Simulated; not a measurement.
An input:

```yaml
crystal:
  lattice:
    - [2.5355047152, 0.0, 0.0]
    - [0.0, 2.5355047152, 0.0]
    - [0.0, 0.0, 2.5355047152]
  atoms:
    - { symbol: Pt, position: [0.0, 0.0, 0.0] }
hamiltonian:
  xc: lda
  pseudopotentials:
    kind: paw
    paw:
      Pt: "pseudopotentials/Pt.paw"
basis:
  ecutwfc: 420
  fft_grid_basis: typed
kpoints:
  mp_grid: { grid: [14, 14, 14], shift: [0, 0, 0] }
magnetization:
  spin_polarized: false
scf:
  occupations: { method: fermi_dirac, width: 0.1 }
  lower_state_search: "off"
output:
  stress: true
```

Terminal output

```
Warning: the record states the generating functional pbe (its physics header spells it `PBE`), which answers neither for hamiltonian.xc's functional nor for the lda family's — results may be inconsistent (PPs are generated against a specific XC)
Engine: dft, aarch64-unknown-linux-gnu
Pseudopotentials: kind: paw
Pseudopotential: Pt, paw, valence charge 18, recommended cutoff 420 eV (normal) 
Functional definition: SPW92
  exchange = slater_x
  correlation = pw_c
Crystal: 1 atoms, lattice volume = 16.300 Å³
Basis set: ecut = 420 eV, 305 PW (Γ)
Bands: 13, of which v1, the nominal top of the filled ones, is band 9 counted from 1 (8 counted from 0)
Symmetry: 48 space group operations
Space group: Pm-3m (ITA 221), of the structure as read, at distance tolerance 2.5e-5 Å
k-points: 120 of 2744
Non-local potential: Pt, projectors of the file, l = 0: 3, l = 1: 2, l = 2: 2, l = 3: 1
PAW form: soft (Blöchl's): semilocal exchange-correlation on the pseudo side does not see the compensation charge
PAW frozen core: Pt, regenerated for the run's functional, and the local potential with it (the file was generated under x = pbe(κ = 0.804, μ = 0.2195149727645171), c = pbe(β = 0.06672455060314922))
PAW one-centre angular grid: Pt, 590 points (default); XC on 64 Gauss nodes
Initial density: superposition of atomic densities (neutral atoms: chi_scale 0, normalization atom), corrected by the library's trained network
Initial wavefunctions: pseudopotential atomic-orbital guess
Functional: x = slater, c = lda
SCF iter   1: F=—  HF=-12244.443051 eV  |F-HF|=—  |Δ(HF+E_count)|=         —  Δρ=8.54e-3  dr2=9.38e-3  ethr=1.77e-3  ⟨swp⟩=5.0  Hψ=8659  notcnv=0
SCF iter   2: F=—  HF=-12244.440408 eV  |F-HF|=—  |Δ(HF+E_count)|=   2.64e-3  Δρ=3.96e-3  dr2=1.88e-3  ethr=5.21e-5  ⟨swp⟩=1.1  Hψ=2564  notcnv=0
SCF iter   3: F=—  HF=-12244.439805 eV  |F-HF|=—  |Δ(HF+E_count)|=   6.04e-4  Δρ=4.20e-4  dr2=2.16e-5  ethr=1.05e-5  ⟨swp⟩=2.3  Hψ=2044  notcnv=0
SCF iter   4: F=—  HF=-12244.439809 eV  |F-HF|=—  |Δ(HF+E_count)|=   4.56e-6  Δρ=8.08e-5  dr2=9.01e-7  ethr=1.20e-7  ⟨swp⟩=2.5  Hψ=2578  notcnv=0
iter 5 did not close the SCF: its close was put off for the readings that it lacked (scf_convergence_deferred on its scf_iter line)
SCF iter   5: F=-12244.439809 eV  HF=-12244.439809 eV  |F-HF|=2.06e-10  |Δ(HF+E_count)|=   4.64e-9  Δρ=6.93e-6  dr2=1.60e-9  ethr=5.01e-9  ⟨swp⟩=2.7  Hψ=2528  notcnv=0
SCF iter   6: F=-12244.439809 eV  HF=-12244.439809 eV  |F-HF|=2.55e-11  |Δ(HF+E_count)|=  1.96e-10  Δρ=6.09e-7  dr2=2.80e-11  ethr=8.90e-12  ⟨swp⟩=1.7  Hψ=4568  notcnv=0
SCF 1 converged in 6 iterations: F = -12244.439809 eV  dr2 = 2.80e-11
SCF converged after 6 iterations
Free energy (F): -12244.439809 eV
Harris-Foulkes:  -12244.439809 eV  (|F-HF|=2.55e-11)
Internal energy: -12244.397570 eV  (E = F + TS)
E sigma→0 (E₀):  -12244.418689 eV
Entropy (-TS):   -0.042240 eV (-42.240 meV/atom)
Fermi energy:    20.730097 eV
--- Per-component energies (eV) ---
  E_band       = -174.673134
  E_kinetic    = 640.948375
  E_local      = -1663.832071  (includes V_loc(G=0)·N_el)
  E_nonlocal   = 207.424085
  E_hartree    = 620.363183
  E_xc         = -260.966290
  E_vxc        = -303.470466  (∫ρ·V_xc dr)
  E_paw        = -9178.397668  (= ΣΔE_a)
  E_vpaw       = -296.469820  (= ΣTr[D̂ρ^β])
  E_aug_tail   = 0.000170  (compensation charges beyond the density's cutoff)
  E_ewald      = -2610.401222
  E_core_change = 0.463869  (= ΣΔE_core)
  E_smearing   = -0.042240  (= −TS)
  E_closure    = 0.000000  (closes the sum)
  Σ components = -12244.439809   (vs F -12244.439809, Δ=0.00e0)
--- Stress (GPa, compression-positive) ---
       10.636896      -0.000000       0.000000
       -0.000000      10.636896       0.000000
        0.000000       0.000000      10.636896
  P = ⅓ Tr σ = 10.6369 GPa (106.369 kbar)
```

Run time: the run behind this took 0.72 s on 2 threads of Arm Neoverse V2. The host was shared, and the program was a development build.
